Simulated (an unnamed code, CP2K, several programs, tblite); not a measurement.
Energy against volume for an ordered 4-atom cell of BiB2Sb on the zincblende lattice (R3m), at fixed shape and fractional coordinates, computed by several methods (PBE and r2SCAN, where shown, with plane waves in the unnamed code); the cell shown is that of r2SCAN. With free coordinates or axes held, a curve is too stiff, and on another method's shape its minimum isn't the method's own volume. The symmetry is R3m (No. 160, trigonal); conventional cell a = 3.793 Å, c = 18.605 Å, 19.32 Å³ an atom. Sb is surrounded by 4 B at 2.26–2.31 Å; Bi is surrounded by 4 B at 2.34–2.39 Å; B is surrounded by 3 Sb at 2.31 Å and 1 Bi at 2.39 Å; B is surrounded by 1 Sb at 2.26 Å and 3 Bi at 2.34 Å. Values at 0 K without nuclear motion; spin polarisation is off, and the phase may be a hypothetical one. Energies count from each curve's lowest point; fits are third-order Birch-Murnaghan.

```cif
data_structure
_symmetry_space_group_name_H-M 'R3m:H'
_symmetry_Int_Tables_number 160
_cell_length_a 3.7933
_cell_length_b 3.7933
_cell_length_c 18.6054
_cell_angle_alpha 90.000
_cell_angle_beta 90.000
_cell_angle_gamma 120.000
_cell_volume 231.85
loop_
_atom_site_label
_atom_site_type_symbol
_atom_site_symmetry_multiplicity
_atom_site_Wyckoff_symbol
_atom_site_fract_x
_atom_site_fract_y
_atom_site_fract_z
_atom_site_occupancy
Sb1 Sb 3 a 0.00000 0.00000 0.00034 1
Bi1 Bi 3 a 0.33333 0.66667 0.16638 1
B1 B 3 a 0.33333 0.66667 0.29477 1
B2 B 3 a 0.00000 0.00000 0.12185 1
```

Task: GFN1-xTB (tblite), on the shape of the cell shown, as a cluster of 108 atoms at the zone centre, gives
```
V (Å³/atom)  E (meV/atom)
     17.002         11.27
     18.162          0.00
     19.321         32.51
     20.480         96.46
     21.639        182.46
```
This method gives a far smaller gap than DFT in a full basis, or none.
What equilibrium volume and bulk modulus follow?

Result: V₀ = 17.83 Å³ an atom and B₀ = 102 GPa.

Task: PBE, on the shape of its own relaxed cell, gives
```csv
V (Å³/atom),E (meV/atom)
18.436,20.97
19.024,4.91
19.613,0.00
20.201,4.53
20.789,17.07
```
What equilibrium volume and bulk modulus follow?

Result: V₀ = 19.61 Å³ an atom and B₀ = 86 GPa.

PBE/DZVP (CP2K), on the shape of the cell shown:

| V (Å³/atom) | E (meV/atom) |
| --- | --- |
| 17.002 | 139.88 |
| 18.162 | 41.45 |
| 19.321 | 0.00 |
| 20.480 | 0.07 |
| 21.639 | 30.34 |

V₀ = 19.88 Å³ an atom and B₀ = 84 GPa.

PBE/SZV (CP2K), on the shape of the cell shown:
```csv
V (Å³/atom),E (meV/atom)
17.002,170.21
18.162,57.31
19.321,6.01
20.480,0.00
21.639,27.32
```
V₀ = 20.07 Å³ an atom and B₀ = 88 GPa.

light PBE (260 eV and a coarse mesh), on the shape of the cell shown:
```csv
V (Å³/atom),E (meV/atom)
17.775,58.60
18.548,25.46
19.321,0.00
20.094,7.37
20.866,5.42
21.639,30.95
```
The points scatter about the fit by more than 0.3 meV an atom, since at so low a cutoff the number of plane waves jumps with the volume, so no fit is quoted.

Spin-orbit coupling is left out; in compounds of Pb, Bi, Tl or Hg it can lower a gap by up to about 1 eV, split its edges or invert the bands.

Wall-clock times, where recorded: PBE single point in the unnamed code (11 runs, 4 atoms), 0.86 to 3.2 s each on 2 threads. They ran on Arm Neoverse V1. The times give a sense of scale. The hosts were shared, and the unnamed code was a development build.
